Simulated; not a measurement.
Method: DFT PBE, scalar-relativistic, plane waves, PAW. All cells share a 420 eV cutoff and Γ-centred k meshes spaced about 0.3 Å⁻¹ or finer (0.25 for metals, 2π included). Collinear spin where magnetic atoms keep a moment.

All energies are static (0 K, no zero-point motion).

Two relaxed structures of CrC₂:

1. (no moments)

```
Cr C
1.0
     2.58698    0.00000    0.00000
    -1.29349    2.24039    0.00000
     0.00000    0.00000   15.76780
Cr C
4 8
Direct
  0.66667 0.33333 0.89246
  0.33333 0.66667 0.10754
  0.33333 0.66667 0.39246
  0.66667 0.33333 0.60754
  0.00000 0.00000 0.75000
  0.33333 0.66667 0.75000
  0.66667 0.33333 0.02099
  0.33333 0.66667 0.97901
  0.33333 0.66667 0.52099
  0.66667 0.33333 0.47901
  0.00000 0.00000 0.25000
  0.66667 0.33333 0.25000
```

2. (ferromagnetic moments up to 0.5 μB)

```
Cr C
1.0
     2.57630    0.00000    0.00000
    -1.28815    2.23114    0.00000
     0.00000    0.00000    7.51486
Cr C
2 4
Direct
  0.33333 0.66667 0.25000
  0.66667 0.33333 0.75000
  0.66667 0.33333 0.46797
  0.33333 0.66667 0.53203
  0.33333 0.66667 0.96797
  0.66667 0.33333 0.03203
```

Problem. Which form is favoured at zero pressure, and by what margin per atom?

Solution. Cell 2 is lower, by 142 meV/atom. Cell 1 has space group P6_3/mmc (No. 194), 7.6 Å³/atom and no gap on its mesh; cell 2 has space group P6_3/mmc (No. 194), 7.2 Å³/atom and no gap. Counting C atoms around Cr (those within 1.25 times the shortest such distance or 1.15 times the sum of covalent radii), cell 1 has Cr 4 and cell 2 has Cr 8. Cell 1 and cell 2 both hold C–C nets. Their magnetic states differ too, which can make part of the margin. The denser one is the lower, and pressure would at first widen the difference. Even the lower one lies +0.57 eV/atom against the reference forms of the elements (uncorrected), so neither is stable at this level. Both come from trial cells of a structure search, whose lowest cell (P-3m1, 9.2 Å³/atom) lies 100 meV/atom below the lower of the two.

The magnetic state reached may not be the lowest. Trial moments fell under 0.15 μB along the way in P6_3/mmc; another start might hold them. Cells relaxed within their symmetry can be saddle points. Some candidate types were left out of the draw beforehand, so a known form may be missing.

Timing: 4 of the runs behind this (PBE cell relaxation; inputs of 6 to 12 atoms) took 41 s to 2.5 min of wall time each, on one thread of Intel Xeon Platinum 8488C (Sapphire Rapids). Launch command: `dft run input.yaml --threads 1 --pin off --max-ram 2560MiB --backend cpu --events-out ev --progress --plain --runs-dir out`. The hosts were shared, and the program was a development build.
